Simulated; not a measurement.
## Polymorphs of TaGe₃Ru

Computed with an electronic-structure code, DFT PBE, scalar-relativistic, plane waves, PAW. All cells share a 420 eV cutoff and Γ-centred k meshes spaced at most about 0.3 Å⁻¹ (about 0.25 or finer for metals, 2π included). Spin is collinear in cells that carry moments; the others ran without spin or lost their moments.

Energies over the elements count from the elements' standard structures at the same level, with no fitted energy shifts.

Temperature and zero-point effects are left out. The comparison covers the computed candidates alone. Spin–orbit coupling, which can matter for Ta, is left out. The magnetic state reached may not be the lowest.

Invented guesses were relaxed alike, and ends that match in structure, energy and magnetic state were merged. ΔE counts from the first row. Coordination counts Ge atoms around Ru and Ta (those within 1.25 times the shortest such distance or 1.15 times the sum of covalent radii; the shortest distance is added where it is long for a bond). The ends were matched against large subsets of the Crystallography Open Database and the Materials Project, so a missing match doesn't prove that a structure is unreported.

| # | reached from | type and space group | atoms | Å³/atom | coordination | ΔE (meV/atom) | gap on mesh (eV) | moments | in databases |
| --- | --- | --- | --- | --- | --- | --- | --- | --- | --- |
| 1 | SmSiPt3 type (P4mm) | P4mm (No. 99) | 5 | 18.7 | Ta 8, Ru 5 | 0 | 0.00 | none | no match |
| 2 | random cell | P4/mmm (No. 123) | 5 | 18.6 | Ta 4, Ru 8 | 384 | 0.00 | parallel, 0.5 μB | no match |
| 3 | CdNi3N type (Pm-3m) | antiperovskite, Pm-3m (No. 221) | 5 | 20.7 | Ta 12, Ru 6 | 810 | 0.00 | none | no match |
| 4 | random cell | P6/mmm (No. 191) | 5 | 23.9 | Ta 12 from 3.6 Å, Ru 6 | 888 | 0.00 | none | no match |
| 5 | Sm3SnN type (Pm-3m) | antiperovskite, Pm-3m (No. 221) | 5 | 24.3 | Ta 6, Ru 12 from 3.5 Å | 988 | 0.00 | parallel, 2.5 μB | no match |

The lowest: Space group P4mm (No. 99), tetragonal, a = 3.683 Å, c = 6.897 Å. Ta is surrounded by 8 Ge at 2.71–2.77 Å; Ge on a site of symmetry 2mm is surrounded by 2 Ru at 2.45 Å, 4 Ge at 2.60 Å and 2 Ta at 2.77 Å; around Ge on a site of symmetry 4mm lie 1 Ru at 2.44 Å and 4 Ta at 2.71 Å; Ru is surrounded by 5 Ge at 2.44–2.45 Å. Its energy over the elements is +0.19 eV/atom. It can't be a ground state, since the elements alone are lower. An observed structure of this formula, if there is one, may be missing.

Space group P4mm (No. 99). a = 3.683 Å, b = 3.683 Å, c = 6.897 Å, α = 90.00°, β = 90.00°, γ = 90.00°
```
atom  site  symmetry       x       y       z
  Ta    1b       4mm  0.5000  0.5000  0.5272
  Ge    2c      2mm.  0.5000  0.0000  0.2262
  Ge    1a       4mm  0.0000  0.0000  0.6371
  Ru    1a       4mm  0.0000  0.0000  0.9915
```

The second: Space group P4/mmm (No. 123), tetragonal, a = 3.483 Å, c = 7.679 Å. Around Ta lie 4 Ge at 2.46 Å; Ge on a site of symmetry 4mm is surrounded by 2 Ge at 2.56 Å and 4 Ru at 2.78 Å; Ge on a site of symmetry 4/mmm is surrounded by 4 Ta at 2.46 Å and 2 Ge at 2.56 Å; Ru has 8 Ge at 2.78 Å. Counting Ge atoms around Ru and Ta, the first has Ta 8, Ru 5 and the second has Ta 4, Ru 8. The first holds Ge–Ge nets (shortest 2.60 Å); the second holds Ge–Ge chains (shortest 2.56 Å). Cells relaxed within their symmetry can be saddle points.

```xyz
5
Lattice="3.4826 0.0000 0.0000 0.0000 3.4826 0.0000 0.0000 0.0000 7.6786" Properties=species:S:1:pos:R:3 pbc="T T T"
Ta    1.7413    1.7413    3.8393
Ge    0.0000    0.0000    6.3973
Ge    0.0000    0.0000    1.2813
Ge    0.0000    0.0000    3.8393
Ru    1.7413    1.7413    0.0000
```

Some candidate types were left out of the draw beforehand, so a known form may be missing.
